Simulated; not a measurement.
Level of theory: DFT PBE, scalar-relativistic, plane waves, PAW. Settings: cutoff 420 eV, Γ-centred meshes spaced at most about 0.3 Å⁻¹, and about 0.25 Å⁻¹ or finer for metals (2π included), Gaussian smearing. No spin polarisation.

Temperature and zero-point effects are left out.

Two relaxed structures of Hg3BiO3:

A. Space group P4mm (No. 99), tetragonal, a = 4.227 Å, c = 8.078 Å. Hg on a site of symmetry 2mm is surrounded by 2 O at 2.53 Å; Hg on a site of symmetry 4mm is surrounded by 4 O at 2.41 Å; Bi has 5 O at 2.31–2.33 Å; around O on a site of symmetry 2mm lie 2 Bi at 2.31 Å and 2 Hg at 2.41 Å; O on a site of symmetry 4mm has 1 Bi at 2.33 Å and 4 Hg at 2.53 Å.

B. Space group Pm-3m (No. 221), cubic, a = 5.051 Å. Around Hg lie 4 O at 2.53 Å; Bi is surrounded by 6 O at 2.53 Å; around O lie 2 Bi at 2.53 Å and 4 Hg at 2.53 Å.

Question: Which form is favoured at zero pressure, and by what margin per atom?

Answer: A is lower, by 215 meV/atom. A has space group P4mm (No. 99), 20.6 Å³/atom and no gap on its mesh; B has space group Pm-3m (No. 221), 18.4 Å³/atom and no gap. Counting O atoms around Bi and Hg (those within 1.25 times the shortest such distance or 1.15 times the sum of covalent radii; the shortest distance is added where it is long for a bond; a slash parts the counts of unlike sites), A has Hg 2 from 2.5 Å/4 from 2.4 Å, Bi 5 and B has Hg 4 from 2.5 Å, Bi 6 from 2.5 Å. The lower one is the more open, so pressure narrows the difference. Both come from invented guesses.

These runs have no spin–orbit coupling, which can matter for Bi and Hg. In P4mm, Pm-3m an odd number of electrons in the primitive cell allows no gap without spin; a larger cell or a magnetic state could open one. Cells relaxed within their symmetry can be saddle points.
